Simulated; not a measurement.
Level of theory: DFT PBE, scalar-relativistic, plane waves, PAW. Settings: cutoff 420 eV, Γ-centred meshes spaced at most about 0.3 Å⁻¹, and about 0.25 Å⁻¹ or finer for metals (2π included), Gaussian smearing. No spin polarisation.

These are static total energies at zero pressure.

Two forms of TaAl5N6 were relaxed alike.

A.

```xyz
12
Lattice="2.8710 0.0000 0.0000 -1.4355 2.4863 0.0000 0.0000 0.0000 15.1639" Properties=species:S:1:pos:R:3 pbc="T T T"
Ta    0.0000    0.0000    7.5820
Al    0.0000    0.0000   12.7211
Al    0.0000    0.0000    2.4428
Al    0.0000    0.0000    0.0000
Al    0.0000    0.0000    4.8873
Al    0.0000    0.0000   10.2766
N     0.0000    1.6576   13.9429
N     0.0000    1.6576    3.6620
N     0.0000    1.6576    9.1072
N     1.4355    0.8288    1.2210
N     1.4355    0.8288    6.0567
N     1.4355    0.8288   11.5019
```

B.

```xyz
12
Lattice="2.8673 0.0000 0.0000 -1.4336 2.4831 0.0000 0.0000 0.0000 15.8385" Properties=species:S:1:pos:R:3 pbc="T T T"
Ta    0.0000    0.0000    7.9193
Al    0.0000    0.0000   10.6704
Al    0.0000    0.0000   13.2560
Al    0.0000    0.0000    0.0000
Al    0.0000    0.0000    2.5825
Al    0.0000    0.0000    5.1681
N     1.4336    0.8277    9.3754
N     1.4336    0.8277   11.9443
N     1.4336    0.8277   14.5404
N     1.4336    0.8277    1.2981
N     1.4336    0.8277    3.8942
N     1.4336    0.8277    6.4632
```

Problem. Which form is favoured at zero pressure, and by what margin per atom?

Solution. A is lower, by 0.35 eV/atom. A has space group P-3m1 (No. 164), 9.0 Å³/atom and no gap on its mesh; B has Ta and Al ordered on tungsten carbide sites, space group P-6m2 (No. 187), 9.4 Å³/atom and no gap. The denser one is the lower, and pressure would at first widen the difference. In A, around Ta lie 6 N at 2.25 Å, 2 Al at 2.69 Å and 6 Ta at 2.87 Å; Al on a site of symmetry 3m has 6 N at 2.06 Å; around N on its first site lie 6 Al at 2.06 Å; 4 more sites not described. In B, around Ta lie 6 N at 2.20 Å, 2 Al at 2.75 Å and 6 Ta at 2.87 Å; Al on a site of symmetry 3m has 6 N at 2.09–2.10 Å, 1 Al at 2.59 Å and 1 Ta at 2.75 Å; around N on its first site lie 3 Al at 2.10 Å and 3 Ta at 2.20 Å; 4 more sites not described. Both come from invented guesses. The lowest form computed isn't among them: it has Ta and Al ordered on rock salt sites, space group P4/mmm (No. 123), 9.0 Å³/atom and lies 26 meV/atom below the best shown.

Spin–orbit coupling, which can matter for Ta, is left out. Cells relaxed within their symmetry can be saddle points. Some candidate types were left out of the draw beforehand, so a known form may be missing.
